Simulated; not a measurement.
## InAs: from a trial structure to a relaxed crystal

These are results of DFT PBE, scalar-relativistic, plane waves, PAW, not measurements. Cutoff 420 eV, Γ-centred k mesh, Gaussian smearing, no spin polarisation in the final step.

The start puts InAs on the MnP structure type (Pnma, No. 62), with In in place of Mn, As in place of P, at a guessed volume.

```yaml
crystal:
  lattice:
    - [6.83648, 0.00000, 0.00000]
    - [0.00000, 4.12398, 0.00000]
    - [0.00000, 0.00000, 7.68908]
  atoms:
    - { symbol: In, position: [0.99500, 0.75000, 0.20000] }
    - { symbol: In, position: [0.00500, 0.25000, 0.80000] }
    - { symbol: In, position: [0.50500, 0.25000, 0.70000] }
    - { symbol: In, position: [0.49500, 0.75000, 0.30000] }
    - { symbol: As, position: [0.81000, 0.75000, 0.57000] }
    - { symbol: As, position: [0.19000, 0.25000, 0.43000] }
    - { symbol: As, position: [0.69000, 0.25000, 0.07000] }
    - { symbol: As, position: [0.31000, 0.75000, 0.93000] }
```

Cell and atoms relax at zero pressure; the relaxation can't lower the symmetry of the start. After a coarse first stage the cell is made exact in the group found at 0.06 Å.

Formation energies are uncorrected and refer to the elements' standard structures at the same level.

(1) What does it relax into?

(2) What are its volume, energy, density and gap?

## Answers

(1) It ends in P6_3/mmc (No. 194). The result has the nickel arsenide (In on Ni sites) structure. Conventional cell: a = 4.023 Å, c = 6.887 Å. In is coordinated by 6 As at 2.89 Å; As is coordinated by 6 In at 2.89 Å.

```
In As
1.0
     4.02297    0.00000    0.00000
    -2.01148    3.48399    0.00000
     0.00000    0.00000    6.88686
In As
2 2
Direct
  0.00000 0.00000 0.50000
  0.00000 0.00000 0.00000
  0.33333 0.66667 0.25000
  0.66667 0.33333 0.75000
```

(2) The volume per atom is 24.13 Å³, the density is 6.53 g/cm³ and the energy over the elements is 0.00 eV/atom. The gap on the 12×12×8 mesh is 0 eV (a metal).

The final run used a 12×12×8 mesh on its 4-atom cell and 0.10 eV smearing. For metals, differences of a few meV/atom aren't resolved. A structure relaxed within its symmetry needn't be a true minimum. The steps took roughly 5 core-minutes in all.